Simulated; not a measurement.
Theory: DFT PBE, scalar-relativistic, plane waves, PAW. All cells share a 420 eV cutoff and Γ-centred k meshes spaced at most about 0.3 Å⁻¹ (about 0.25 or finer for metals, 2π included). No spin polarisation.

Each guess is relaxed in cell and atoms at zero pressure, on a coarse mesh first where it starts far from rest and then on a converged one. The steps can't lower the symmetry of the start, but it can rise. Energies are static (0 K, no zero-point motion).

Two unrelaxed guesses for Mo₂Ru₃:

A.

```cif
data_structure
_symmetry_space_group_name_H-M 'P-6m2'
_symmetry_Int_Tables_number 187
_cell_length_a 2.8146
_cell_length_b 2.8146
_cell_length_c 22.1821
_cell_angle_alpha 90.000
_cell_angle_beta 90.000
_cell_angle_gamma 120.000
_cell_volume 152.18
loop_
_atom_site_label
_atom_site_type_symbol
_atom_site_symmetry_multiplicity
_atom_site_Wyckoff_symbol
_atom_site_fract_x
_atom_site_fract_y
_atom_site_fract_z
_atom_site_occupancy
Mo1 Mo 2 g 0.00000 0.00000 0.20000 1
Mo2 Mo 2 g 0.00000 0.00000 0.40000 1
Ru1 Ru 1 a 0.00000 0.00000 0.00000 1
Ru2 Ru 2 h 0.33333 0.66667 0.10000 1
Ru3 Ru 2 h 0.33333 0.66667 0.30000 1
Ru4 Ru 1 d 0.33333 0.66667 0.50000 1
```

B.

```cif
data_structure
_symmetry_space_group_name_H-M 'P-6m2'
_symmetry_Int_Tables_number 187
_cell_length_a 2.7903
_cell_length_b 2.7903
_cell_length_c 22.5707
_cell_angle_alpha 90.000
_cell_angle_beta 90.000
_cell_angle_gamma 120.000
_cell_volume 152.18
loop_
_atom_site_label
_atom_site_type_symbol
_atom_site_symmetry_multiplicity
_atom_site_Wyckoff_symbol
_atom_site_fract_x
_atom_site_fract_y
_atom_site_fract_z
_atom_site_occupancy
Mo1 Mo 2 g 0.00000 0.00000 0.90000 1
Mo2 Mo 2 h 0.33333 0.66667 0.20000 1
Ru1 Ru 2 g 0.00000 0.00000 0.30000 1
Ru2 Ru 1 b 0.00000 0.00000 0.50000 1
Ru3 Ru 1 c 0.33333 0.66667 0.00000 1
Ru4 Ru 2 h 0.33333 0.66667 0.40000 1
```

Problem. Do they relax into the same structure? If not, which is lower?

Solution. No. A ends lower, by 51 meV/atom. A: P-6m2 at 15.2 Å³/atom → P-6m2 at 14.6 Å³/atom; B: P-6m2 at 15.2 Å³/atom → P-6m2 at 14.6 Å³/atom. Counting all near atoms (those within 1.25 times the shortest distance at each site), the end of A and the end of B both have Mo 12, Ru 12. End of A. Conventional cell: a = 2.761 Å, c = 22.074 Å. Mo on its first site has 6 Ru at 2.73–2.75 Å and 6 Mo at 2.76 Å; Mo on its second site is surrounded by 6 Ru at 2.73–2.74 Å and 6 Mo at 2.76 Å; around Ru on a site of symmetry -6m2 lie 12 Ru at 2.67–2.76 Å; 3 more sites not described. End of B. Conventional cell: a = 2.751 Å, c = 22.343 Å. Mo on its first site has 3 Ru at 2.74 Å, 6 Mo at 2.75 Å and 3 Mo at 2.94 Å; Mo on its second site has 3 Ru at 2.70 Å, 6 Mo at 2.75 Å and 3 Mo at 2.94 Å; around Ru on a site of symmetry 3m lie 9 Ru at 2.69–2.75 Å and 3 Mo at 2.70 Å; 3 more sites not described.

Cells without such a test can be saddle points. Shaken at random and relaxed again, the end of A came back. Even the lowest of the cells shown lies +0.06 eV/atom against the elements. Some candidate types were left out of the draw beforehand, so a known form may be missing.
